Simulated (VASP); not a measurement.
## A VASP 6.6.1 single-point calculation on KH

INCAR

```
ISMEAR = 0
ISIF = 2
NBANDS = 18
LASPH = .TRUE.
LCHARG = .FALSE.
LWAVE = .FALSE.
IBRION = -1
NSW = 0
LREAL = .FALSE.
EDIFF = 1E-8
SIGMA = 0.01
PREC = Accurate
ENCUT = 520
GGA = PS
NELM = 120
```

KPOINTS

```
KPOINTS created by Atomic Simulation Environment
0
Gamma
6 6 4
0 0 0
```

POSCAR

```
K  H
 1.0000000000000000
     4.7372069432983244    0.0000000000287986    0.0000000000000000
    -2.3686034716741027    4.1025415558659786   -0.0000000000000000
    -0.0000000000000000   -0.0000000000000000    5.6235538971238617
 K   H
   2   2
Cartesian
 -0.0000000000166268  2.7350277039202520 -0.3514862707308585
  2.3686034716408488  1.3675138519745254  2.4602906778310722
 -0.0000000000166268  2.7350277039202520  2.4603189821523066
  2.3686034716408488  1.3675138519745254  5.2720959307142365
```

The recommended PBE PAW datasets give the neutral cell 20 valence electrons.

Command

```
mpirun -np 1 vasp_std
```

Task: Predict the outcome of this run.

Result: It converged. Results: gap between bands v and c on the k mesh 3.34 eV; least direct gap on the k mesh 3.45 eV; pressure -0.4 GPa. Band v is the last that the valence electrons fill when counted band by band, and c is the next.

OSZICAR

```
N       E                     dE             d eps       ncg     rms          rms(c)
DAV:   1     0.121374936720E+03    0.12137E+03   -0.88194E+03   756   0.932E+02
DAV:   2    -0.140778869848E+01   -0.12278E+03   -0.12000E+03   844   0.276E+02
DAV:   3    -0.106468210698E+02   -0.92390E+01   -0.92067E+01  1406   0.552E+01
DAV:   4    -0.108564001565E+02   -0.20958E+00   -0.20950E+00  1016   0.809E+00
DAV:   5    -0.108638223973E+02   -0.74222E-02   -0.74218E-02  1158   0.941E-01    0.598E+00
DAV:   6    -0.972513498654E+01    0.11387E+01   -0.13288E+00   810   0.330E+00    0.409E+00
DAV:   7    -0.945699623218E+01    0.26814E+00   -0.13218E+00   842   0.298E+00    0.222E+00
DAV:   8    -0.949594769793E+01   -0.38951E-01   -0.11991E-01   902   0.155E+00    0.416E-01
DAV:   9    -0.949683172802E+01   -0.88403E-03   -0.17031E-02   944   0.448E-01    0.182E-01
DAV:  10    -0.950113252888E+01   -0.43008E-02   -0.70165E-03   796   0.254E-01    0.355E-02
DAV:  11    -0.950164391092E+01   -0.51138E-03   -0.99021E-04   872   0.987E-02    0.307E-02
DAV:  12    -0.950171056542E+01   -0.66655E-04   -0.18028E-04   882   0.436E-02    0.250E-02
DAV:  13    -0.950169788398E+01    0.12681E-04   -0.64930E-05  1004   0.227E-02    0.206E-03
DAV:  14    -0.950169870692E+01   -0.82294E-06   -0.17787E-06   884   0.645E-03    0.158E-03
DAV:  15    -0.950169871453E+01   -0.76113E-08   -0.12273E-07   908   0.139E-03    0.223E-04
DAV:  16    -0.950169872627E+01   -0.11739E-07   -0.10359E-08   672   0.479E-04    0.126E-04
DAV:  17    -0.950169872308E+01    0.31876E-08   -0.85464E-10   488   0.158E-04
   1 F= -.95016987E+01 E0= -.95016987E+01  d E =-.715806E-31
```

Standard output (part)

```
POSCAR found type information on POSCAR K H
 POSCAR found :  2 types and       4 ions
 LDA part: xc-table for (Slater+PW92), standard interpolation
 POSCAR, INCAR and KPOINTS ok, starting setup
 WAVECAR not read
 entering main loop
```

On sound settings PBEsol gives a gap of 3.34 eV on its mesh and a pressure of -0.4 GPa for the intended cell.

Run time: the VASP run behind this (4 atoms in its input) took 30 s (wall time) on one MPI rank of Intel Xeon Platinum 8488C. The host was shared with other jobs.
